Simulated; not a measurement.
## Kick test of a cell of Li4Si

It was reached by relaxing an invented guess, and it needn't be the stable form of this composition.

Computed with DFT PBE, scalar-relativistic, plane waves, PAW. Settings: cutoff 420 eV, Γ-centred mesh 8×8×8 on the computed 5-atom cell, Gaussian smearing of 0.02 eV; no spin polarisation.

The cell below (5 atoms, space group Im-3m (No. 229)) is relaxed within its symmetry.

```xyz
5
Lattice="-2.9647 2.9647 2.9647 2.9647 -2.9647 2.9647 2.9647 2.9647 -2.9647" Properties=species:S:1:pos:R:3 pbc="T T T"
Li    1.4824    1.4824    1.4824
Li   -1.4824    1.4824    1.4824
Li    1.4824    1.4824   -1.4824
Li    1.4824   -1.4824    1.4824
Si    0.0000    0.0000    0.0000
```

For the test a repeat of it with 10 atoms (edges 5.14, 5.14, 8.39 Å) was strained at random (σ = 1.5 % a component), the atoms were moved at random (σ = 0.05 Å), and all was relaxed again on a coarse 4×4×2 mesh (in the run’s order of axes) with 0.10 eV smearing, with no symmetry imposed.

Question: What happens?

Answer: It doesn't return. The energy falls by 38 meV/atom on that mesh, the volume changes by -7.6 %, and the end has space group I222 (No. 23) at a loose tolerance. Relaxed again on a 10×10×10 mesh with 0.10 eV smearing, the new structure lies 39 meV/atom below the first (mesh in the axes of the run's cell; the cell below is made exact in the group named). Space group I-42m (No. 121), tetragonal, a = 5.785 Å, c = 5.748 Å. Li is surrounded by 2 Si at 2.55–2.57 Å, 8 Li at 2.94–3.13 Å and 1 Li at 3.46 Å; around Si lie 8 Li at 2.55–2.57 Å.

Space group I-42m (No. 121). a = 5.785 Å, b = 5.785 Å, c = 5.748 Å, α = 90.00°, β = 90.00°, γ = 90.00°
```csv
atom,site,symmetry,x,y,z
Li,8i,..m,0.2113,0.7887,0.6694
Si,2a,-42m,0.0000,0.0000,0.0000
```

Wall time of the runs, where recorded: PBE single point (10 atoms), 2 s; PBE cell relaxation (3 runs, 5 to 10 atoms), 3.6 to 64 s each. They ran on one thread of AMD EPYC 9R14 (Zen 4). Launch command: `dft run input.yaml --threads 1 --pin off --max-ram 2560MiB --backend cpu --events-out ev --progress --plain --runs-dir out`. Each time covers all that its run computed. The hosts were shared, so the times are rough. The program was a development build.
